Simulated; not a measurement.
All numbers below come from DFT PBE, scalar-relativistic, plane waves, PAW. Settings: cutoff 420 eV, Γ-centred meshes spaced at most about 0.3 Å⁻¹, and about 0.25 Å⁻¹ or finer for metals (2π included), Gaussian smearing. No spin polarisation.

These are static total energies at zero pressure.

Question: Which of these relaxed structures of Al4GeRu is the lowest in energy?
A.

```
CELL_PARAMETERS angstrom
4.54473 0.00000 0.00000
2.21348 4.11081 0.00000
2.25418 -0.11936 10.35624
ATOMIC_POSITIONS crystal
Al 0.04760 0.42596 0.92448
Al 0.97784 0.78342 0.37103
Al 0.86443 0.73364 0.68883
Al 0.60861 0.76029 0.15115
Al 0.55550 0.39187 0.64853
Al 0.27859 0.40433 0.16546
Al 0.71982 0.10738 0.91856
Al 0.66716 0.39780 0.37164
Ge 0.37274 0.76988 0.92457
Ge 0.29317 0.04167 0.47902
Ru 0.17164 0.08537 0.71939
Ru 0.94290 0.09839 0.13735
```

B.

```
CELL_PARAMETERS angstrom
4.58823 0.00000 0.00000
-2.29411 3.97352 0.00000
0.00000 0.00000 5.23260
ATOMIC_POSITIONS crystal
Al 0.33333 0.66667 0.25387
Al 0.33333 0.66667 0.74613
Al 0.66667 0.33333 0.74613
Al 0.66667 0.33333 0.25387
Ge 0.00000 0.00000 0.00000
Ru 0.00000 0.00000 0.50000
```

Answer: A. The other, B, lies 0.30 eV/atom higher. Forms: A P1; B P6/mmm. Counting Al or Ru atoms around Ge (for each partner element, those within 1.25 times its shortest distance or 1.15 times the sum of covalent radii, where it is the nearest in units of that sum or under 1.3; a plus sign parts groups by distance over the sum of covalent radii; a slash parts the counts of unlike sites): A has Ge 1+10/11; B has Ge 2+12. Origin: A, invented, then shaken at random and relaxed again; B, invented. Shaken at random and relaxed again, B falls into A, 0.30 eV/atom lower, so it is a saddle point or a shallow minimum.

Cells without such a test can be saddle points. Some structure types and database cells were kept out of the candidates from the start, so a known form may be missing.
